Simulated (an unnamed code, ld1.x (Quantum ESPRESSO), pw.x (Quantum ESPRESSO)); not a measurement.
## From atom to crystal: PAW potential for praseodymium

Pr, PAW, made with ld1.x (Quantum ESPRESSO) 7.5 (PBEsol, scalar-relativistic). Core [Kr] 4d10, reference 4f2 5s2 5p6 5d1 6s2 6p0. Waves: 5s (bound): rcut 1.90, rcutus 2.05 bohr; 6s (bound): rcut 1.90, rcutus 2.05 bohr; 5p (bound): rcut 2.30, rcutus 2.95 bohr; 6p (bound, empty): rcut 2.30, rcutus 2.95 bohr; 5d (bound): rcut 2.65, rcutus 3.15 bohr; 5d channel at 2.6 Ry: rcut 2.65, rcutus 3.15 bohr; 4f (bound): rcut 1.30, rcutus 1.65 bohr; 4f channel at 4.45 Ry: rcut 1.30, rcutus 1.65 bohr. Local part: all-electron potential smoothed inside 2.50 bohr (lloc = -1). Core correction: Bessel-smoothed model core inside 1.30 bohr. Augmentation charge: BESSEL, radius 1.10 bohr.

Atomic tests: configuration tests: test run stopped at test 1 of 7 (negative rho); lowest eigenvalue of the overlap operator: -0.29 (p channel); it is negative, so in a basis up to 400 Ry S is not positive definite.

Crystal test: fcc Pr in pw.x 7.5, no spin, 13³ k-points, Fermi–Dirac smearing 0.01 Ry, cutoffs 100/800 Ry. The lattice is a test structure that the element need not adopt, and mesh and smearing are coarse. Spin polarisation and strong correlation are left out, which matters for this element.

pw.x input:

```
&control
  calculation='scf', prefix='x', pseudo_dir='./', outdir='./tmp', tstress=.true., disk_io='low'
/
&system
  ibrav=0, nat=1, ntyp=1, ecutwfc=100, ecutrho=800, nbnd=14,
  occupations='smearing', smearing='fd', degauss=0.01
/
&electrons
  conv_thr=1e-09, mixing_beta=0.4, electron_maxstep=70
/
ATOMIC_SPECIES
Pr 1.0 Pr.UPF
CELL_PARAMETERS angstrom
  0.00000000 2.22408118 2.22408118
  2.22408118 0.00000000 2.22408118
  2.22408118 2.22408118 0.00000000
ATOMIC_POSITIONS crystal
Pr 0.0000 0.0000 0.0000
K_POINTS automatic
13 13 13 0 0 0
```

```bash
pw.x < Pr.scf.in > Pr.scf.out
```

How does the run end?

Failed (cdiaghg: S matrix not positive definite). The atomic test gives a lowest overlap eigenvalue of -0.29 in the p channel. The largest radius (3.15 bohr) exceeds half the bond length (2.97 bohr), so the spheres overlap, which is one possible source of error among others. The ghost test of this file was not conclusive. Its overlap operator is not positive definite. Atomic configuration tests: test run stopped at test 1 of 7 (negative rho). The log shows:

```
Message from routine setup:
     using ibrav=0 with symmetry is DISCOURAGED, use correct ibrav instead
     lattice parameter (alat)  =       5.9438  a.u.
     unit-cell volume          =     148.4836 (a.u.)^3
     number of electrons       =        13.00
     number of Kohn-Sham states=           14
     kinetic-energy cutoff     =     100.0000  Ry
     charge density cutoff     =     800.0000  Ry
     scf convergence threshold =      1.0E-09
     Exchange-correlation= SLA  PW   PSX  PSC
     number of k points=    84  Fermi-Dirac smearing, width (Ry)=  0.0100
     iteration #  1     ecut=   100.00 Ry     beta= 0.40
     Error in routine cdiaghg (36):
     S matrix not positive definite
```
